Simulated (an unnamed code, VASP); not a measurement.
# Cross-check of InP (F-43m) between VASP and the unnamed code, part 2 of 2

One calculation is typed for both programs; each brings its own data sets. How far apart do they land? The cell is taken from a series of runs on this material, whose earlier steps may have relaxed, scaled, displaced or heated it; both programs get it as it stands.

VASP 6.6.1 and the unnamed code.

So far. Step 2 (VASP: single point, r2SCAN): The run ends at a pressure of -0.06 GPa.

## 3. The unnamed code: single point, r2SCAN

Level of this step: the unnamed code beside VASP: Kohn-Sham DFT, plane waves, r2SCAN (unnamed code).

The unnamed code runs on its PAW soft_1 files.

The same cell, functional and mesh now go to the unnamed code.

Input file input.yaml:

```yaml
crystal:
  lattice:
    - [0.0, 2.95377733, 2.95377733]
    - [2.95377733, 0.0, 2.95377733]
    - [2.95377733, 2.95377733, 0.0]
  atoms:
    - { symbol: In, position: [0.0, 0.0, 0.0] }
    - { symbol: P, position: [0.25, 0.25, 0.25] }
basis:
  ecutwfc: 500.0
  ecutrho_ratio: 4
  xc_grid: 2
  fft_grid_basis: typed
  precision: f64
kpoints:
  mp_grid: { grid: [6, 6, 6], shift: [0.5, 0.5, 0.5] }
  band_path: { path: [VBM, CBM], npoints: 1 }
hamiltonian:
  xc: r2scan
  pseudopotentials:
    kind: paw
    paw: { folder: soft_1, P: "soft_1/P.paw", In: "soft_1/In.paw" }
scf:
  max_iter: 80
  self_checks: high
  occupations: { method: fixed }
output:
  forces: true
checkpoint:
  write: "../host.semi.run"
  compress: false
  write_wavefunctions: true
  write_every: 100000
```

Started as:

```
$ dft run input.yaml --threads 32 --pin off --max-ram 84787MiB --backend cuda --events-out ev --progress --plain --runs-dir out --max-vram 78GiB
```

Numbers of over 12 decimals in the logs are rounded to 6 here.

Output:

```text
Warning: crystal.symmetry: narrowed to the stabiliser of the k-point mesh — unitary ops 24 → 6; excluded 18 operations that carry a point of the 6×6×6 mesh (shift [0.5, 0.5, 0.5]) off the mesh (the run samples exactly the mesh kpoints.mp_grid names, as under crystal.symmetry.detect: false, and its converged state has the mesh's symmetry, not the crystal's; ε∞, the Born charges and the force constants of a linear resp
Engine: dft, aarch64-unknown-linux-gnu
Pseudopotentials: kind: paw
Pseudopotential: In, paw, valence charge 13, recommended cutoff 500 eV (meta_gga), soft_1/In.paw
Pseudopotential: P, paw, valence charge 5, recommended cutoff 500 eV (meta_gga), soft_1/P.paw
Functional definition: r2SCAN
  parameter k0 = 0.174
  parameter k1 = 0.065
  parameter a1 = 4.9479
  exchange = r2scan_x(k0 = k0, k1 = k1, a1 = a1)
  correlation = r2scan_c
device memory: the entry about to start is reckoned to put 0.7 GiB on a device that reports 173.7 GiB free (of which the cap on the GPU budget leaves the run 78.0 GiB)
GPU FFT provider: cuFFT
GPU libraries: cuBLAS 13.8.1, cuFFT 12.4.0, cuSOLVER 12.3.2
Crystal: 2 atoms, lattice volume = 51.542 Å³
Basis set: ecut = 500 eV, 1363 PW (Γ), exchange–correlation on 64×64×64 points (8 copies of the dense FFT grid, shifted against one another)
Bands: 13, of which v1, the nominal top of the filled ones, is band 9 counted from 1 (8 counted from 0)
Symmetry: 6 space group operations
k-points: 28 of 216 (time reversal used)
Non-local potential: In, projectors of the file, l = 0: 2, l = 1: 2, l = 2: 2, l = 3: 1
Non-local potential: P, projectors of the file, l = 0: 2, l = 1: 2, l = 2: 1
PAW form: soft (Blöchl's): semilocal exchange-correlation on the pseudo side does not see the compensation charge
PAW frozen core: In, regenerated for the run's functional (the file was generated under x = pbe(κ = 0.804, μ = 0.219515), c = pbe(β = 0.066725))
PAW frozen core: P, regenerated for the run's functional (the file was generated under x = pbe(κ = 0.804, μ = 0.219515), c = pbe(β = 0.066725))
PAW one-centre angular grid: In, 590 points (default); XC on 160 Gauss nodes
PAW one-centre angular grid: P, 302 points (default); XC on 160 Gauss nodes
Initial density: superposition of atomic densities (chi_scale 0.1, normalization cell, long waves kept (reshape's long-wave potential 0.00 eV rms))
Initial wavefunctions: pseudopotential atomic-orbital guess
GPU buffer pool allocated for 32768 grid points (all kernels)
GPU transforms: local potential and band sums: pruned to the plane-wave sphere, on 32×32×32
Functional: x = r2scan, c = r2scan; τ floored in thin density (d = 2e-4 eV/Å³)
SCF iter   1: F=—  HF=-6371.883890 eV  |Δ(HF+E_count)|=         —  Δρ=3.50e-2  dr2=7.93e-1  dr2_τ=2.22e-2  Hψ=1976
preconditioner: auto → none  [insulator: Δε(μ)=1.803 eV  Ē_g=15.228 eV  n_scr=14 (ndim 8)  ℏωp=21.9 eV  f_vac=0.000  ε∞_Penn≈3.1]
SCF iter   2: F=—  HF=-6371.786210 eV  |Δ(HF+E_count)|=   9.77e-2  Δρ=1.64e-2  dr2=8.52e-2  dr2_τ=1.92e-3  Hψ=733
SCF iter   3: F=—  HF=-6371.800818 eV  |Δ(HF+E_count)|=   1.46e-2  Δρ=5.86e-3  dr2=1.32e-2  dr2_τ=4.96e-4  Hψ=559
SCF iter   4: F=—  HF=-6371.802193 eV  |Δ(HF+E_count)|=   1.37e-3  Δρ=8.35e-4  dr2=2.66e-4  dr2_τ=1.06e-5  Hψ=680
SCF iter   5: F=—  HF=-6371.802114 eV  |Δ(HF+E_count)|=   7.87e-5  Δρ=1.76e-4  dr2=6.82e-6  dr2_τ=4.29e-7  Hψ=674
SCF iter   6: F=—  HF=-6371.802117 eV  |Δ(HF+E_count)|=   3.59e-6  Δρ=2.87e-5  dr2=7.99e-7  dr2_τ=7.51e-9  Hψ=558
SCF iter   7: F=-6371.802117 eV  HF=-6371.802117 eV  |Δ(HF+E_count)|=   1.08e-7  Δρ=4.38e-6  dr2=1.56e-8  dr2_τ=1.02e-10  Hψ=2334
SCF 1 converged in 7 iterations: F = -6371.802117 eV  dr2 = 1.56e-8
  greatest PAW one-centre occupation: 0.981 electrons in one spin orbital (limit 2), on the In atom at site 0 (counted from 0), in its partial waves of l = 2
device memory: the entry about to start is reckoned to put 0.8 GiB on a device that reports 173.7 GiB free (of which the cap on the GPU budget leaves the run 78.0 GiB)
NSCF: frozen V_eff on 28 k-points, pencils in batches of 32, up to order 52
the band table was solved once the SCF had ended and its energy, with any forces and stress, was formed, with the checks that follow a solve (2262 applications of the Hamiltonian). They found nothing against the state; the energy, forces and stress were not computed again (output.eigenvalues in the input reference)
device memory: the entry about to start is reckoned to put 0.6 GiB on a device that reports 173.7 GiB free (of which the cap on the GPU budget leaves the run 78.0 GiB)
NSCF: frozen V_eff on 32 k-points, pencils in batches of 32, up to order 60
device memory: the entry about to start is reckoned to put 0.6 GiB on a device that reports 173.7 GiB free (of which the cap on the GPU budget leaves the run 78.0 GiB)
NSCF: frozen V_eff on 32 k-points, pencils in batches of 32, up to order 60
device memory: the entry about to start is reckoned to put 0.6 GiB on a device that reports 173.7 GiB free (of which the cap on the GPU budget leaves the run 78.0 GiB)
NSCF: frozen V_eff on 32 k-points, pencils in batches of 32, up to order 60
device memory: the entry about to start is reckoned to put 0.6 GiB on a device that reports 173.7 GiB free (of which the cap on the GPU budget leaves the run 78.0 GiB)
NSCF: frozen V_eff on 24 k-points, pencils in batches of 32, up to order 60
device memory: the entry about to start is reckoned to put 1.7 GiB on a device that reports 173.7 GiB free (of which the cap on the GPU budget leaves the run 78.0 GiB)
NSCF: frozen V_eff on 5 k-points
device memory: the entry about to start is reckoned to put 1.0 GiB on a device that reports 173.7 GiB free (of which the cap on the GPU budget leaves the run 78.0 GiB)
NSCF: frozen V_eff on 3 k-points
device memory: the entry about to start is reckoned to put 1.0 GiB on a device that reports 173.7 GiB free (of which the cap on the GPU budget leaves the run 78.0 GiB)
NSCF: frozen V_eff on 3 k-points
device memory: the entry about to start is reckoned to put 1.0 GiB on a device that reports 173.7 GiB free (of which the cap on the GPU budget leaves the run 78.0 GiB)
NSCF: frozen V_eff on 3 k-points
device memory: the entry about to start is reckoned to put 1.0 GiB on a device that reports 173.7 GiB free (of which the cap on the GPU budget leaves the run 78.0 GiB)
NSCF: frozen V_eff on 3 k-points
device memory: the entry about to start is reckoned to put 1.0 GiB on a device that reports 173.7 GiB free (of which the cap on the GPU budget leaves the run 78.0 GiB)
NSCF: frozen V_eff on 3 k-points
device memory: the entry about to start is reckoned to put 0.7 GiB on a device that reports 173.7 GiB free (of which the cap on the GPU budget leaves the run 78.0 GiB)
NSCF: frozen V_eff on 2 k-points
SCF converged after 7 iterations
Free energy (F): -6371.802117 eV
Harris-Foulkes:  -6371.802117 eV  (|F-HF|=4.39e-9)
Internal energy: -6371.802117 eV  (E = F + TS)
E sigma→0 (E₀):  -6371.802117 eV
Fermi energy:    6.465295 eV
--- Per-component energies (eV) ---
  E_band       = -65.328818
  E_kinetic    = 286.772477
  E_local      = -1346.465663  (includes V_loc(G=0)·N_el)
  E_nonlocal   = 359.182512
  E_hartree    = 540.785308
  E_xc         = -199.144580
  E_vxc        = -159.179810  (∫ρ·V_xc dr)
  E_paw        = -4802.718343  (= ΣΔE_a)
  E_vpaw       = -296.564800  (= ΣTr[D̂ρ^β])
  E_aug_tail   = -0.000077  (compensation charges beyond the density's cutoff)
  E_vtau       = 9.356103  (kinetic-family band-sum trace: ∫τ·v_τ [+ j·A + Jᵃ·Aᵃ] dr)
  E_ewald      = -1211.088458
  E_core_change = 0.874707  (= ΣΔE_core)
  E_smearing   = -0.000000  (= −TS)
  E_closure    = 0.000000  (closes the sum)
  Σ components = -6371.802117   (vs F -6371.802117, Δ=0.00e0)
--- Forces (eV/Å), atoms counted from 1 ---
  atom   1  In     0.00072119     0.00072119     0.00072119
  atom   2  P     -0.00072098    -0.00072098    -0.00072098
  max |Σ_I F_I| component: 2.03e-7 eV/Å
--- Band table (eV; the first three rows and the last of 28) ---
  k-point 0: bands = [... 5 lower, -5.2012, 5.6903, 6.4653, 6.4653, 8.1882, 11.0073, 11.1122, 11.1122]
  k-point 1: bands = [... 5 lower, -4.7883, 3.8700, 5.6207, 6.2770, 9.0413, 11.2087, 11.4353, 12.0599]
  k-point 2: bands = [... 5 lower, -3.9470, 1.6672, 5.1463, 5.7636, 8.8980, 11.6902, 11.8047, 13.3377]
  k-point 27: bands = [... 5 lower, -3.3850, 0.9689, 4.2331, 5.3012, 9.4668, 11.3517, 12.4391, 14.0401]
```

The job ended after 2.1 s (1 × NVIDIA GB200 (shared by up to 2 runs) with 32 threads of Arm Neoverse V2, shared host; peak memory 1.1 GiB).

In the SCF lines HF is the Harris–Foulkes energy and dr2 the Hartree energy of the density residual, in eV; the loop may stop once dr2 is under the threshold and the program's other checks hold. Hψ counts applications of the Hamiltonian.

## 4. Side by side

Known differences besides the potentials themselves: VASP keeps PBE cores, the unnamed code makes them for the functional; fixed occupations in the unnamed code, narrow Gaussian smearing in VASP; the cutoff is 500 eV in the unnamed code and 440 eV in VASP. Total energies have different zeros and are not compared.

Both answers:

```tsv
quantity	unnamed code	VASP	difference
gap on the k mesh (eV)	1.723	1.730	-0.007
```

A gap on the mesh is an upper bound, since the band edges may lie between its points.

## 5. What came out

```yaml
difference_in_gap_on_the_k_mesh_single_point_r2scan: -0.0071 eV
```

In words: The difference in gap on the k mesh is -0.0071 eV (single point, r2SCAN), within the 0.08 eV picked in this series as the mark of a large difference. Such differences can come from data sets, numerical settings and the points named under the comparisons, not from the functional's error against experiment.

[Lines on the potential files, build, host, timing and source positions are cut from VASP's logs without a mark.]

[Logs are printed without paths, hosts, clocks, repeated set-up lines and the standing remarks that a program may print on its own settings, such as how far it seeks lower states.]

[Hosts, paths, dates, database ids (printed as entryN), source tags and the programs' standing remarks are cut or masked in the printed files.]

[VASP runs that did not converge can be left out without a line of their own.]
